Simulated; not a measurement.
Y4Lu2O9 on the sites of the B-type structure (relaxed group Cm), relaxed with r2SCAN. The symmetry is Cm (No. 8, monoclinic); conventional cell a = 13.922 Å, b = 3.450 Å, c = 8.544 Å, β = 100.4°, 13.46 Å³ an atom. Y is surrounded by 7 O at 2.23–2.50 Å; Y is surrounded by 7 O at 2.22–2.55 Å; Y is surrounded by 6 O at 2.19–2.44 Å; Y is surrounded by 7 O at 2.24–2.66 Å; Lu is surrounded by 7 O at 2.18–2.75 Å; Lu is surrounded by 6 O at 2.15–2.43 Å; O is surrounded by 1 Lu at 2.20 Å and 4 Y at 2.40–2.45 Å; O is surrounded by 3 Lu at 2.15–2.22 Å and 1 Y at 2.26 Å (further sites aren't listed).

```cif
data_structure
_symmetry_space_group_name_H-M 'P 1'
_symmetry_Int_Tables_number 1
_cell_length_a 7.1718
_cell_length_b 7.1718
_cell_length_c 8.5441
_cell_angle_alpha 100.110
_cell_angle_beta 100.110
_cell_angle_gamma 27.839
_cell_volume 201.84
loop_
_atom_site_label
_atom_site_type_symbol
_atom_site_fract_x
_atom_site_fract_y
_atom_site_fract_z
_atom_site_occupancy
Y1 Y 0.36533 0.36533 0.51289 1
Y2 Y 0.63588 0.63588 0.48645 1
Y3 Y 0.96694 0.96694 0.18516 1
Y4 Y 0.30845 0.30845 0.86352 1
Lu1 Lu 0.69079 0.69079 0.13637 1
Lu2 Lu 0.03148 0.03148 0.81577 1
O1 O 0.87415 0.87415 0.71884 1
O2 O 0.17156 0.17156 0.97038 1
O3 O 0.20996 0.20996 0.62058 1
O4 O 0.53258 0.53258 0.66368 1
O5 O 0.47268 0.47268 0.34573 1
O6 O 0.49617 0.49617 0.99751 1
O7 O 0.82252 0.82252 0.03265 1
O8 O 0.79325 0.79325 0.37220 1
O9 O 0.12825 0.12825 0.27828 1
```

3 runs of a PAW code on this cell differ in the functional (and in the settings that go with it). Levels are in eV from each run's valence top; v1 is the last filled band, c1 the first empty one.

Run A, mean stress +3.0 GPa (compression positive):

| point | v2 | v1 | c1 | c2 |
| --- | --- | --- | --- | --- |
| Γ | -0.10 | 0.00 | 4.14 | 4.64 |
| C | -0.33 | -0.16 | 4.89 | 5.17 |
| Y₂ | -0.24 | -0.19 | 3.93 | 4.79 |

Run B, mean stress 0.0 GPa (compression positive):

| point | v2 | v1 | c1 | c2 |
| --- | --- | --- | --- | --- |
| Γ | -0.10 | 0.00 | 4.67 | 5.15 |
| C | -0.33 | -0.17 | 5.35 | 5.68 |
| Y₂ | -0.24 | -0.18 | 4.42 | 5.31 |

Run C, mean stress -0.3 GPa (compression positive):

| point | v2 | v1 | c1 | c2 |
| --- | --- | --- | --- | --- |
| Γ | -0.07 | 0.00 | 5.78 | 6.33 |
| C | -0.38 | -0.20 | 6.56 | 6.88 |
| Y₂ | -0.28 | -0.26 | 5.55 | 6.50 |

Task: Match the runs to PBE, r2SCAN, HSE06.

Result: A is PBE, B is r2SCAN, C is HSE06. In order of the gap: PBE 3.93, r2SCAN 4.42, HSE06 5.55 eV.

Values at 0 K without nuclear motion; spin polarisation is off, and the phase may be a hypothetical one.

Spin-orbit coupling is left out.

The program warns that its thresholds are loose for a hybrid's stress.

The meshes of the hybrids are coarse, so their gaps aren't converged to the digits shown.

Wall time of the runs with 15 atoms in the input: r2SCAN single point, 20 s; PBE band structure, 53 s; PBE relaxation, 91 s; HSE06 single point, 2.6 min; r2SCAN relaxation, 3 min. They ran on one NVIDIA H100 GPU, with 2 threads of AMD EPYC 7R13 (Zen 3). Each time covers all that its run computed. The hosts were shared, and the program was a development build.
